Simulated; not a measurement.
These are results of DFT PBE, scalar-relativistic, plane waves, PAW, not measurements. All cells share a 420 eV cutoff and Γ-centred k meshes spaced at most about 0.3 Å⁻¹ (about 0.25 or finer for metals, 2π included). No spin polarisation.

Each guess is relaxed in cell and atoms at zero pressure, on a coarse mesh first where it starts far from rest and then on a converged one. The steps can't lower the symmetry of the start, but it can rise. Energies are static (0 K, no zero-point motion).

Two unrelaxed guesses for Sc3Mo:

A.

```
Sc Mo
1.0
     0.00000    4.38110    4.38110
     4.38110    0.00000    4.38110
     4.38110    4.38110    0.00000
Sc Mo
6 2
Direct
  0.72400 0.27600 0.27600
  0.27600 0.72400 0.27600
  0.27600 0.72400 0.72400
  0.72400 0.27600 0.72400
  0.27600 0.27600 0.72400
  0.72400 0.72400 0.27600
  0.00000 0.00000 0.00000
  0.50000 0.50000 0.50000
```

B.

```
Sc Mo
1.0
     4.17221    0.00000    0.00000
     0.00000    4.17221    0.00000
     0.00000    0.00000    4.17221
Sc Mo
3 1
Direct
  0.50000 0.00000 0.50000
  0.00000 0.50000 0.50000
  0.50000 0.50000 0.00000
  0.00000 0.00000 0.00000
```

Problem. Do they relax into the same structure? If not, which is lower?

Solution. No. B ends lower, by 0.72 eV/atom. A: Fm-3m at 21.0 Å³/atom → Pm-3m (ReO3 type) at 33.5 Å³/atom; B: Pm-3m at 18.2 Å³/atom → Pm-3m (Cu3Au (L1_2) type) at 20.8 Å³/atom. Counting all near atoms (those within 1.25 times the shortest distance at each site), the end of A has Sc 2, Mo 6 and the end of B has Sc 12, Mo 12. End of A. Conventional cell: a = 5.119 Å. Sc has 2 Mo at 2.56 Å and 8 Sc at 3.62 Å; Mo has 6 Sc at 2.56 Å. End of B. Conventional cell: a = 4.367 Å. Sc has 4 Mo at 3.09 Å and 8 Sc at 3.09 Å; Mo is surrounded by 12 Sc at 3.09 Å.

Ends held by symmetry can be saddle points. Even the lowest of the cells shown lies +0.17 eV/atom against the elements. Some candidate types were left out of the draw beforehand, so a known form may be missing.
